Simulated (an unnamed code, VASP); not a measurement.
One calculation of SnGe, two programs

Contents of INCAR:

```
SYSTEM = SnGe
PREC = Accurate ; ENCUT = 520
EDIFF = 1E-7 ; ISMEAR = -1
SIGMA = 0.1 ; LREAL = .False.
LASPH = .True. ; NELM = 100
ALGO = Normal ; ISIF = 2
LWAVE = .False. ; LCHARG = .False.
GGA = PE ; NBANDS = 21
```

Contents of KPOINTS:

```
regular mesh
0
Gamma
  10 10 10
  0 0 0
```

Contents of POSCAR:

```
SnGe
1.0
    0.0000000000      2.8575390000      2.8575390000
    2.8575390000      0.0000000000      2.8575390000
    2.8575390000      2.8575390000      0.0000000000
Ge Sn
1 1
Direct
    0.0000000000      0.0000000000      0.0000000000
    0.5000000000      0.5000000000      0.5000000000
```

Input for the unnamed code:

```yaml
crystal:
  lattice:
    - [0.0, 2.857539, 2.857539]
    - [2.857539, 0.0, 2.857539]
    - [2.857539, 2.857539, 0.0]
  atoms:
    - { symbol: Ge, position: [0.0, 0.0, 0.0] }
    - { symbol: Sn, position: [0.5, 0.5, 0.5] }
  symmetry: { tolerance: 0.0003 }
kpoints:
  mp_grid: { grid: [10, 10, 10], shift: [0, 0, 0] }
  band_path:
    path:
      - [0.0, 0.0, 0.0]
      - [0.5, 0.0, 0.5]
      - [0.625, 0.25, 0.625]
      - [0.375, 0.375, 0.75]
      - [0.0, 0.0, 0.0]
      - [0.5, 0.5, 0.5]
      - [0.5, 0.25, 0.75]
      - [0.5, 0.0, 0.5]
    npoints: 8
magnetization:
  spin_polarized: false
scf:
  occupations: { method: fermi_dirac }
  lower_state_search: "off"
  max_iter: 200
hamiltonian:
  pseudopotentials: { kind: paw }
  xc: pbe
basis:
  ecutwfc: 420
  fft_grid_basis: typed
output:
  forces: true
  stress: true
  eigenvalues: true
  bader: true
  populations: true
  elf: true
  write_potential: true
  volumetric_format: npy
  dos:
    e_range: [-12, 8]
    de: 0.05
    projected: { site_lists: { Ge: [Ge], Sn: [Sn] } }
checkpoint:
  read: saved_state
```

The cell was built by a generator and needn't be a form met in nature.

Alike in both runs: task single point; functional PBE; k mesh 10 × 10 × 10; no spin polarisation.

|  | VASP | unnamed code |
| --- | --- | --- |
| version | VASP 6.6.1 | unnamed code |
| potentials or method | VASP PAW PBE potentials, release 64 (Ge_d, Sn_d) | PAW plane waves |
| plane-wave cutoff (eV) | 520 | 420 |
| occupations | fermi-dirac, width 0.1 eV | fermi-dirac |
| valence electrons in the cell | 28 | 28 |

|  | VASP | unnamed code | unnamed code less VASP |
| --- | --- | --- | --- |
| pressure (GPa) | 3.0 | 3.0 | +0.03 |
